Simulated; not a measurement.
LaYN2, ordered on the wurtzite lattice (Pmn2_1) with 8 atoms a cell at its r2SCAN geometry, run at 3 levels of theory. Spin-unpolarised throughout. Whether this structure exists isn't addressed.

The r2SCAN input:
```yaml
crystal:
  lattice:
    - [4.0436970754, 0.0, 0.0]
    - [0.0, 7.1348531548, 0.0]
    - [0.0, 0.0, 5.3989731272]
  atoms:
    - { symbol: "Y", position: [0.0, 0.0799697451, 0.0342654077] }
    - { symbol: La, position: [0.5, 0.591546438, 0.0374255907] }
    - { symbol: "Y", position: [0.5, 0.9200302549, 0.5342654077] }
    - { symbol: La, position: [0.0, 0.408453562, 0.5374255907] }
    - { symbol: "N", position: [0.0, 0.0692182602, 0.6060944787] }
    - { symbol: "N", position: [0.5, 0.5978461706, 0.5722145228] }
    - { symbol: "N", position: [0.5, 0.9307817398, 0.1060944787] }
    - { symbol: "N", position: [0.0, 0.4021538294, 0.0722145228] }
kpoints:
  mp_grid: { grid: [6, 4, 6] }
  band_path:
    path:
      - [0.0, 0.0, 0.0]
      - [0.5, 0.0, 0.0]
      - [0.5, 0.5, 0.0]
      - [0.0, 0.5, 0.0]
      - [0.0, 0.0, 0.5]
      - [0.5, 0.0, 0.5]
      - [0.5, 0.5, 0.5]
      - [0.0, 0.5, 0.5]
      - [0.286458, 0.229167, 0.0]
    npoints: 1
hamiltonian:
  xc: r2scan
scf:
  occupations: { method: fixed }
  n_extra_bands: 6
output:
  forces: true
  stress: true
  eigenvalues: true
  write_density: true
  write_potential: true
  elf: true
  volumetric_format: npy
```

Main results, then, where recorded, the levels near the gap in eV from the Fermi energy (columns number the bands from 0), one row a point of the path (Γ, X, S, Y, Z, U, R, T, (0.286, 0.229, 0)):
```
Crystal: 8 atoms, lattice volume = 155.767 Å³
Symmetry: 4 space group operations
Space group: Pmn21 (ITA 31)
```
```
Basis set: ecut = 500 eV, 3927 PW (Γ)
k-points: 48 of 144 (time reversal used)
SCF 1 converged in 8 iterations: F = -21801.156671 eV  dr2 = 8.96e-8
Free energy (F): -21801.156671 eV
Fermi energy:    9.272705 eV
--- Forces (eV/Å), atoms counted from 1 ---
  atom   1  Y       0.00000    -0.00426    -0.00063
  atom   2  La      0.00000    -0.00159    -0.00097
  atom   3  Y       0.00000      0.00426    -0.00063
  atom   4  La      0.00000      0.00159    -0.00097
  atom   5  N       0.00000    -0.00240      0.00052
  atom   6  N       0.00000    -0.00316      0.00115
  atom   7  N       0.00000      0.00240      0.00052
  atom   8  N       0.00000      0.00316      0.00115
--- Stress (GPa, compression-positive) ---
       -0.004142       0.000000       0.000000
        0.000000       0.016093       0.000000
        0.000000       0.000000      -0.024170
  P = ⅓ Tr σ = -0.0041 GPa (-0.041 kbar)
```
```tsv
band_27	band_28	band_29	band_30	band_31	band_32	band_33	band_34
-0.834	-0.633	-0.505	-0.349	0.000	2.106	2.596	2.878
-0.731	-0.553	-0.553	-0.274	-0.274	2.083	2.083	2.931
-0.802	-0.489	-0.489	-0.059	-0.059	2.350	2.350	3.200
-1.209	-0.822	-0.727	-0.635	-0.047	2.707	2.718	3.049
-1.881	-1.281	-1.281	-0.703	-0.703	2.894	2.894	3.896
-1.338	-0.736	-0.736	-0.635	-0.635	3.135	3.135	3.243
-1.227	-0.808	-0.808	-0.228	-0.228	3.415	3.415	3.500
-1.495	-1.483	-1.483	-1.263	-1.263	3.354	3.354	4.133
-0.868	-0.780	-0.595	-0.254	-0.207	2.003	2.510	2.797
```

r2SCAN gives an indirect gap of 2.00 eV, from Γ to k = (0.286, 0.229, 0); the least direct gap is 2.11 eV at Γ.

Problem. Another run on the same cell gave
```
Basis set: ecut = 420 eV, 3049 PW (Γ)
k-points: 18 of 32 (time reversal used)
SCF 1 stopped early in 5 iterations: F = -21744.811045 eV  dr2 = 2.99e-5
SCF 2 stopped early in 7 iterations: F = -21758.467430 eV  dr2 = 3.88e-6
hybrid outer 1: dexx = +4.925e-2 eV, tail = 8.33e-5 eV
SCF 3 converged in 7 iterations: F = -21758.466439 eV  dr2 = 2.59e-9
hybrid outer 2: dexx = +2.866e-6 eV, tail = 3.91e-8 eV, Δε = 3.25e-3 eV, ΔF = 1.33e-2 eV/Å
SCF 4 converged in 2 iterations: F = -21758.466439 eV  dr2 = 4.23e-10
hybrid outer 3: dexx = +7.197e-10 eV, tail = 8.92e-10 eV, Δε = 3.29e-5 eV, ΔF = 5.21e-5 eV/Å
Free energy (F): -21758.466439 eV
Fermi energy:    8.709566 eV
--- Forces (eV/Å), atoms counted from 1 ---
  atom   1  Y       0.00000      0.00095    -0.05227
  atom   2  La      0.00000    -0.00148    -0.01296
  atom   3  Y       0.00000    -0.00095    -0.05227
  atom   4  La      0.00000      0.00148    -0.01296
  atom   5  N       0.00000      0.03470      0.02242
  atom   6  N       0.00000    -0.05420      0.04279
  atom   7  N       0.00000    -0.03470      0.02242
  atom   8  N       0.00000      0.05420      0.04279
--- Stress (GPa, compression-positive) ---
       -0.989603       0.000000       0.000000
        0.000000      -1.039892       0.000000
        0.000000       0.000000      -1.090027
  P = ⅓ Tr σ = -1.0398 GPa (-10.398 kbar)
```
```tsv
band_27	band_28	band_29	band_30	band_31	band_32	band_33	band_34
-0.768	-0.523	-0.403	-0.316	0.000	2.809	3.449	3.749
-0.666	-0.528	-0.528	-0.262	-0.262	2.797	2.797	3.725
-0.774	-0.435	-0.435	-0.008	-0.008	3.104	3.104	4.043
-1.204	-0.818	-0.635	-0.534	-0.043	3.467	3.614	3.817
-1.953	-1.273	-1.273	-0.669	-0.669	3.831	3.831	4.858
-1.322	-0.724	-0.724	-0.614	-0.614	3.925	3.925	4.183
-1.209	-0.787	-0.787	-0.169	-0.169	4.294	4.294	4.459
-1.508	-1.472	-1.472	-1.263	-1.263	4.433	4.433	5.405
-0.826	-0.729	-0.522	-0.239	-0.179	2.707	3.257	3.585
```
Which level of theory and mesh gave it?

Solution. It is HSE06, judged by the exchange loop and the size of the gap (a near hybrid could fit too), on 4×2×4; the blocks that differ from the first input, but for the band path:
```yaml
kpoints:
  mp_grid: { grid: [4, 2, 4] }
hamiltonian:
  xc: hse06
```
The HSE06 gap is indirect, 2.71 eV (Γ to k = (0.286, 0.229, 0)), below the direct gap of 2.81 eV at Γ. With the atoms held, the mean pressure is -1.0 GPa (compression positive). (The program warns that its thresholds are loose for a hybrid's stress.)

PBE0. Against the first input these blocks differ (the band path and keys that only write files left aside):
```yaml
kpoints:
  mp_grid: { grid: [4, 2, 4] }
hamiltonian:
  xc: pbe0
```

```
Basis set: ecut = 420 eV, 3049 PW (Γ)
k-points: 18 of 32 (time reversal used)
SCF 1 stopped early in 5 iterations: F = -21744.810106 eV  dr2 = 2.98e-5
SCF 2 stopped early in 8 iterations: F = -21756.036860 eV  dr2 = 9.07e-6
hybrid outer 1: dexx = +7.262e-2 eV, tail = 1.04e-4 eV
SCF 3 converged in 6 iterations: F = -21756.036303 eV  dr2 = 1.48e-9
hybrid outer 2: dexx = +5.014e-6 eV, tail = 7.61e-8 eV, Δε = 2.86e-3 eV, ΔF = 1.42e-2 eV/Å
SCF 4 converged in 2 iterations: F = -21756.036304 eV  dr2 = 5.02e-10
hybrid outer 3: dexx = +2.218e-9 eV, tail = 1.07e-9 eV, Δε = 4.66e-5 eV, ΔF = 1.09e-4 eV/Å
Free energy (F): -21756.036304 eV
Fermi energy:    8.332061 eV
--- Forces (eV/Å), atoms counted from 1 ---
  atom   1  Y       0.00000      0.00167    -0.05057
  atom   2  La      0.00000    -0.00120    -0.00744
  atom   3  Y       0.00000    -0.00167    -0.05057
  atom   4  La      0.00000      0.00120    -0.00744
  atom   5  N       0.00000      0.03054      0.01931
  atom   6  N       0.00000    -0.05027      0.03868
  atom   7  N       0.00000    -0.03054      0.01931
  atom   8  N       0.00000      0.05027      0.03868
--- Stress (GPa, compression-positive) ---
       -0.899581       0.000000       0.000000
        0.000000      -0.947160       0.000000
        0.000000       0.000000      -1.037279
  P = ⅓ Tr σ = -0.9613 GPa (-9.613 kbar)
```
```tsv
band_27	band_28	band_29	band_30	band_31	band_32	band_33	band_34
-0.763	-0.507	-0.383	-0.316	0.000	3.503	4.175	4.483
-0.659	-0.526	-0.526	-0.265	-0.265	3.522	3.522	4.452
-0.770	-0.424	-0.424	-0.002	-0.002	3.833	3.833	4.776
-1.214	-0.825	-0.622	-0.518	-0.044	4.203	4.339	4.564
-1.975	-1.286	-1.286	-0.672	-0.672	4.558	4.558	5.586
-1.332	-0.736	-0.736	-0.618	-0.618	4.656	4.656	4.921
-1.220	-0.791	-0.791	-0.165	-0.165	5.024	5.024	5.203
-1.520	-1.486	-1.486	-1.274	-1.274	5.166	5.166	6.150
-0.827	-0.729	-0.511	-0.236	-0.170	3.429	3.972	4.320
```

PBE0 gives an indirect gap of 3.43 eV, from Γ to k = (0.286, 0.229, 0); the least direct gap is 3.50 eV at Γ. With the atoms held, the mean pressure is -1.0 GPa (compression positive). (The program warns that its thresholds are loose for a hybrid's stress.)

The hybrids run on coarser meshes, which limits their stresses and small splittings of levels.

Totals of different functionals can't be compared.

Spin-orbit coupling is left out.

Wall times with 8 atoms in the input: PBE band structure, 22 s; r2SCAN single point, 27 s; r2SCAN relaxation, 1.7 min; PBE relaxation, 1.7 min; PBE0 single point, 2.6 min; HSE06 single point, 2.7 min. They ran on 4 threads of Arm Neoverse V1 or Arm Neoverse V2. Launch command: `dft run input.yaml --threads 4 --pin off --max-ram 6451MiB --backend cpu --events-out ev --progress --plain --runs-dir out`. This isn't a like-for-like benchmark. The hosts were shared with other jobs. The program was a development build.
